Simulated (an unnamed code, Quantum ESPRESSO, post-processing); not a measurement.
# 2H-MoTe2, 1 layer in a field-effect set-up, part 6 of 7

Aim: where the induced charge goes and how the bands change when 2H-MoTe2, 1 layer is doped by a gate.

Quantum ESPRESSO 7.5; plane-wave DFT, PBE, PseudoDojo fully relativistic norm-conserving pseudopotentials; geometry by the unnamed code with PAW datasets.

So far. Step 14 (Band structure: charge -0.0655 e against a gate): Along this path the valence top lies at K and the conduction bottom at K.

## 19. Band structure: charge -0.131 e against a gate

g3.bands.in reads:

```
&control
  prefix = 'g3.bands'
  outdir = './out'
  pseudo_dir = './pseudo'
  calculation = 'bands'
  tefield = .true.
  dipfield = .true.
  gate = .true.
/
&system
  ibrav = 0
  nat = 3
  ntyp = 2
  ecutwfc = 72
  ecutrho = 288
  occupations = 'smearing'
  smearing = 'fd'
  degauss = 0.002
  edir = 3
  emaxpos = 0.213032
  eopreg = 0.01
  eamp = 0.0
  zgate = 0.225032
  block = .true.
  block_1 = 0.147435
  block_2 = 0.302629
  block_height = 2.0
  tot_charge = -0.131
  nbnd = 58
  noncolin = .true.
  lspinorb = .true.
/
&electrons
  conv_thr = 1e-07
  mixing_beta = 0.4
  electron_maxstep = 120
  mixing_mode = 'local-TF'
/
ATOMIC_SPECIES
  Te  127.6000  Te.dojo-fr-pbe-0.4-standard.upf
  Mo  95.9500  Mo.dojo-fr-pbe-0.4-standard.upf
CELL_PARAMETERS angstrom
  3.55494921264795 0.00000000000000 -0.00000000000000
  -1.77747460632398 3.07867632731662 0.00000000000000
  -0.00000000000000 -0.00000000000000 25.77410263060000
ATOMIC_POSITIONS crystal
  Te  0.333333333333 0.666666666667 0.429852891555
  Mo  0.000000000000 -0.000000000000 0.499999994385
  Te  0.333333333333 0.666666666667 0.570147114060
K_POINTS crystal_b
4
  0.0000000000 0.0000000000 0.0000000000 14
  0.5000000000 0.0000000000 0.0000000000 14
  0.3333333333 0.3333333333 0.0000000000 14
  0.0000000000 0.0000000000 0.0000000000 1
```

The run is started by

```
$ cp -r out/g3.save out/g3.bands.save
$ cp out/g3.xml out/g3.bands.xml
$ OMP_NUM_THREADS=1 mpirun -n 8 pw.x -nk 8 -in g3.bands.in > g3.bands.out
```

The program printed:

```text
[banner, memory and clock lines left out]
Program PWSCF v.7.5 starts
[citation notice left out]

[...]
Message from routine setup:
[...]
bravais-lattice index     =            0
     lattice parameter (alat)  =       6.7179  a.u.
     unit-cell volume          =    1903.6083 (a.u.)^3
     number of atoms/cell      =            3
     number of atomic types    =            2
     number of electrons       =        46.13
     number of Kohn-Sham states=           58
     kinetic-energy cutoff     =      72.0000  Ry
     charge density cutoff     =     288.0000  Ry
     Exchange-correlation= PBE
                           (   1   4   3   4   0   0   0)
     Non magnetic calculation with spin-orbit

[...]
PseudoPot. # 1 for Te read from file:
     ./pseudo/Te.dojo-fr-pbe-0.4-standard.upf
     Pseudo is Norm-conserving + core correction, Zval = 16.0
     Generated using ONCVPSP code by D. R. Hamann
     Using radial grid of 1324 points, 10 beta functions with:
                l(1) =   0
                l(2) =   0
                l(3) =   1
                l(4) =   1
                l(5) =   1
                l(6) =   1
                l(7) =   2
                l(8) =   2
                l(9) =   2
               l(10) =   2

     PseudoPot. # 2 for Mo read from file:
     ./pseudo/Mo.dojo-fr-pbe-0.4-standard.upf
     Pseudo is Norm-conserving + core correction, Zval = 14.0
     Generated using ONCVPSP code by D. R. Hamann
     Using radial grid of 1640 points, 10 beta functions with:
                l(1) =   0
                l(2) =   0
                l(3) =   1
                l(4) =   1
                l(5) =   1
                l(6) =   1
                l(7) =   2
                l(8) =   2
                l(9) =   2
               l(10) =   2

     atomic species   valence    mass     pseudopotential
     Te               16.00   127.60000     Te( 1.00)
     Mo               14.00    95.95000     Mo( 1.00)

      6 Sym. Ops. (no inversion) found

                                    s                        frac. trans.

      isym =  1     identity

 cryst.   s( 1) = (     1          0          0      )
                  (     0          1          0      )
                  (     0          0          1      )

 cart.    s( 1) = (  1.0000000  0.0000000  0.0000000 )
                  (  0.0000000  1.0000000  0.0000000 )
                  (  0.0000000  0.0000000  1.0000000 )

      isym =  2     120 deg rotation - cryst. axis [0,0,1]

 cryst.   s( 2) = (     0          1          0      )
                  (    -1         -1          0      )
                  (     0          0          1      )

 cart.    s( 2) = ( -0.5000000 -0.8660254  0.0000000 )
                  (  0.8660254 -0.5000000  0.0000000 )
                  (  0.0000000  0.0000000  1.0000000 )

      isym =  3     120 deg rotation - cryst. axis [0,0,-1]

 cryst.   s( 3) = (    -1         -1          0      )
                  (     1          0          0      )
                  (     0          0          1      )

 cart.    s( 3) = ( -0.5000000  0.8660254  0.0000000 )
                  ( -0.8660254 -0.5000000  0.0000000 )
                  (  0.0000000  0.0000000  1.0000000 )

      isym =  4     inv. 180 deg rotation - cart. axis [1,0,0]

 cryst.   s( 4) = (    -1          0          0      )
                  (     1          1          0      )
                  (     0          0          1      )

 cart.    s( 4) = ( -1.0000000 -0.0000000  0.0000000 )
                  (  0.0000000  1.0000000  0.0000000 )
                  (  0.0000000  0.0000000  1.0000000 )

      isym =  5     inv. 180 deg rotation - cryst. axis [0,1,0]

 cryst.   s( 5) = (     1          1          0      )
                  (     0         -1          0      )
                  (     0          0          1      )

 cart.    s( 5) = (  0.5000000  0.8660254  0.0000000 )
                  (  0.8660254 -0.5000000  0.0000000 )
                  (  0.0000000  0.0000000  1.0000000 )

      isym =  6     inv. 180 deg rotation - cryst. axis [1,1,0]

 cryst.   s( 6) = (     0         -1          0      )
                  (    -1          0          0      )
                  (     0          0          1      )

 cart.    s( 6) = (  0.5000000 -0.8660254  0.0000000 )
                  ( -0.8660254 -0.5000000  0.0000000 )
                  (  0.0000000  0.0000000  1.0000000 )

[...]
number of k points=    43  Fermi-Dirac smearing, width (Ry)=  0.0020
[...]
Dense  grid:   156743 G-vectors     FFT dimensions: (  40,  40, 270)

     Adding charged plate to compensate the charge of the system - add_gatefield
     see PRB 89, 245406 (2014), works only for 2D systems perpendicular to z
                                i.e. 3rd lattice vector is (0,0,c)

        prefactor of the potential in [Ha a.u.]:    -0.021060
               position of the gate within cell:     0.22503
         ion-gate + gate-gate contribution to the total energy:   -18.445509
                         gate-gate contribution:     0.022395

        Adding potential to prevent charge spilling into region of the gate
        Potential is linearly increased and decreased within the first/last eopreg of block_size
        block_size =  0.15519 in units of unit cell length
        block_height =  2.00000 in Ry

     The potential is recalculated from file :
     ./out/g3.bands.save/charge-density

     Adding external electric field

     Computed dipole along edir(3) :
        Elec. dipole         -3.2391 Ry au,         -8.2329 Debye
        Ion. dipole          -3.2455 Ry au,         -8.2492 Debye
        Dipole               -0.9725 Ry au,         -2.4719 Debye
        Dipole field         -0.0064 Ry au,

        Potential amp.        0.6191 Ry
        Total length         48.2189 bohr

     Starting wfcs are   56 randomized atomic wfcs +    2 random wfcs

     Band Structure Calculation
     Davidson diagonalization with overlap

     Computing kpt #:     1  of     6 on this pool

     Computing kpt #:     2  of     6 on this pool

     Computing kpt #:     3  of     6 on this pool

     Computing kpt #:     4  of     6 on this pool

     Computing kpt #:     5  of     6 on this pool

     Computing kpt #:     6  of     6 on this pool

     ethr =  2.17E-10,  avg # of iterations = 39.9

     End of band structure calculation

          k = 0.0000 0.0000 0.0000 ( 19553 PWs)   bands (ev):

   -60.1667 -60.1667 -36.9838 -36.9838 -36.9449 -36.9449 -36.8475 -36.8475
   -36.7972 -36.7972 -35.9845 -35.9845 -35.5195 -35.5195 -35.4956 -35.4956
   -35.4699 -35.4699 -35.3864 -35.3864 -35.3511 -35.3511 -35.3208 -35.3208
   -33.5028 -33.5028 -33.4179 -33.4179 -12.1160 -12.1160 -11.1793 -11.1793
    -4.5664  -4.5664  -1.6298  -1.6298  -1.1402  -1.1402  -1.1002  -1.1002
    -0.5813  -0.5813  -0.2717  -0.2717   0.0062   0.0062   3.1216   3.1216
     3.4399   3.4399   3.7633   3.7633   4.0500   4.0500   4.4856   4.4856
     5.0097   5.0097

          k = 0.0357 0.0206 0.0000 ( 19539 PWs)   bands (ev):

   -60.1666 -60.1666 -36.9837 -36.9837 -36.9449 -36.9449 -36.8474 -36.8474
   -36.7972 -36.7971 -35.9859 -35.9846 -35.5211 -35.5181 -35.4954 -35.4954
   -35.4713 -35.4681 -35.3877 -35.3852 -35.3509 -35.3509 -35.3220 -35.3194
   -33.5027 -33.5027 -33.4189 -33.4189 -12.0990 -12.0986 -11.1674 -11.1671
    -4.5483  -4.5466  -1.6522  -1.6494  -1.1664  -1.1653  -1.1081  -1.1071
    -0.5981  -0.5773  -0.2822  -0.2795  -0.0057   0.0215   3.0862   3.0935
     3.3530   3.3860   3.7139   3.7168   3.9470   3.9521   4.5337   4.5723
     5.0305   5.0330

[...]
```

Hardware: 8 MPI ranks of Arm Neoverse N1, shared host.

This step gave:

- valence top, on the run's zero: 0.5840 eV
- conduction bottom, on the run's zero: 1.550 eV
- gap by band count: 0.9660 eV

Band numbers count within the set of bands kept for display. The electronic bands at the labelled points (eV, zero at the Fermi level; # counts the bands kept):

| point | #11 | #12 | #13 | #14 | #15 | #16 | #17 | #18 |
| --- | --- | --- | --- | --- | --- | --- | --- | --- |
| Γ | -1.94 | -1.94 | -1.66 | -1.66 | 1.46 | 1.46 | 1.78 | 1.78 |
| halfway | -2.18 | -2.17 | -1.94 | -1.92 | 0.18 | 0.21 | 0.84 | 0.87 |
| M | -1.95 | -1.95 | -1.52 | -1.52 | 0.21 | 0.21 | 0.52 | 0.52 |
| halfway | -2.88 | -2.79 | -1.48 | -1.30 | 0.18 | 0.18 | 0.71 | 0.82 |
| K | -3.01 | -2.98 | -1.29 | -1.08 | -0.11 | -0.08 | 0.58 | 0.64 |
| halfway | -2.31 | -1.99 | -1.77 | -1.68 | -0.01 | 0.06 | 0.54 | 0.60 |
| Γ | -1.94 | -1.94 | -1.66 | -1.66 | 1.46 | 1.46 | 1.78 | 1.78 |

An edge by band count lies at the Fermi level or within reach of the smearing, so that band is partly filled.

Along this path the valence top lies at K and the conduction bottom at K.

## 20. Induced charge

The planar mean by z:

| z (Å) | planar mean (e/Å³) |
| --- | --- |
| 5 | -1.9e-7 |
| 6 | -2.4e-6 |
| 7 | -2.9e-5 |
| 8 | 4.6e-4 |
| 9 | 0.00411 |
| 10 | 0.00673 |
| 11 | 0.00133 |
| 12 | -9.0e-4 |
| 13 | 0.00253 |
| 14 | 3.7e-6 |
| 15 | -1.8e-5 |
| 16 | 1.9e-5 |
| 17 | 1.3e-5 |
| 18 | 2.9e-6 |
| 19 | 4.6e-7 |

Running integral, electrons below z against z:

| z (Å) | running integral, electrons below z (e/Å²) |
| --- | --- |
| 6 | -1.1e-6 |
| 7 | -1.3e-5 |
| 8 | 6.1e-5 |
| 9 | 0.00218 |
| 10 | 0.00874 |
| 11 | 0.0113 |
| 12 | 0.0119 |
| 13 | 0.0121 |
| 14 | 0.0120 |
| 15 | 0.0119 |
| 16 | 0.0119 |
| 17 | 0.0120 |
| 18 | 0.0120 |
| 19 | 0.0120 |
| 20 | 0.0120 |
| 21 | 0.0120 |
| 22 | 0.0120 |
| 23 | 0.0120 |
| 24 | 0.0120 |
| 25 | 0.0120 |

(Part 6 of 7 ends here.)

[Logs are printed without paths, hosts, clocks, repeated set-up lines and the standing remarks that a program may print on its own settings, such as how far it seeks lower states.]

[Hosts, paths, dates, database ids (printed as entryN), source tags and the programs' standing remarks are cut or masked in the printed files.]

[Maps of the electrostatic potential energy from the unnamed code leave out the sawtooth potential of an applied field or a dipole correction, so their vacuum need not be flat; planar profiles and work functions include it.]
